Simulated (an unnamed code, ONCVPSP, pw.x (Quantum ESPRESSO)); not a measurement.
**zirconium: does the ONCV potential hold in the solid?**

```
Element                 : Zr
Generator               : ONCVPSP 4.0.1.1 (patched build)
Type                    : optimised norm-conserving Vanderbilt (ONCV)
Functional              : PBEsol
Relativity              : scalar-relativistic
Frozen core             : [Ar] 3d10 4s2
Valence charge          : 10
Reference configuration : 4p6 4d2 5s2
Partial waves           : 5s: rc 3.05 bohr, ncon 5, nbas 10, qcut 2.4 1/bohr, 1 projector; 4p: rc 2.10 bohr, ncon 3, nbas 7, qcut 7.2 1/bohr, 2 projectors, debl 0.3 Ha; 4d: rc 2.80 bohr, ncon 4, nbas 8, qcut 6.4 1/bohr, 1 projector
Local potential         : polynomial inside 2.05 bohr (lpopt 5, dvloc0 4 Ha)
Core correction         : Teter function, fcfact 4.5, rcfact 1.55
```

In the p channel the program set the typed energies aside and used -1.192, 0.250 Ha.

Atomic tests: cutoffs needed: 12 Ha and 14 Ha (the cutoffs (Ha) at which the residual kinetic energy of the hardest occupied pseudo-wave falls to 1 and 0.1 mHa per electron); ghost test: no bound ghost flagged; no localised positive-energy state flagged; largest excitation error: +94 meV (all-electron minus pseudo) for 4p6 4d1 5s0, out of 4 test configurations.

Crystal test: bcc Zr in pw.x 7.5, no spin, 13³ k-points, Fermi–Dirac smearing 0.01 Ry, cutoffs 50/200 Ry. The reference is all-electron LAPW (unnamed code) with the same functional, mesh and smearing; V0 and B0 come from Birch–Murnaghan fits to the pressures at five volumes. Errors are pseudo minus all-electron; Δ is the rms difference of the E(V) curves that follow from these fits, minima aligned, over ±6 % about the mean V0. Mesh and smearing are coarse, so the numbers serve the comparison and aren't converged zero-temperature values; the lattice is a test structure that the element need not adopt.

```tsv
V (Å³/atom)	P all-electron (GPa)	P pseudo (GPa)
21.067	4.13	5.89
21.622	1.50	3.11
22.176	-0.86	0.62
22.730	-2.98	-1.62
23.285	-4.88	-3.63
```

All-electron: a0 = 3.529 Å (V0 = 21.97 Å³/atom), B0 = 92.2 GPa.

Pseudopotential: mean pressure error (GPa): +1.49; a0 (Å): 3.548; a0 error (%): +0.54; B0 error (%): +0.1; Δ (meV/atom): 7.2. The largest radius (3.05 bohr) exceeds half the bond length (2.90 bohr), so the spheres overlap, which is one possible source of error among others. This is a poor potential for the solid.

Q: At the middle volume, how do free energy and pressure move when the wave cutoff is lowered (ecutrho kept at four times it)?

A:

| cutoff (Ry) | shift of F (meV/atom) | shift of P (GPa) |
| --- | --- | --- |
| 22 | +139.8 | -6.79 |
| 30 | +6.0 | -0.21 |
| 40 | +0.5 | -0.03 |

The run at the middle volume (84 k-points, 8 iterations) took about 21 s on one core of a shared host (Neoverse-N1, 64 threads, 124 GiB, load 40).
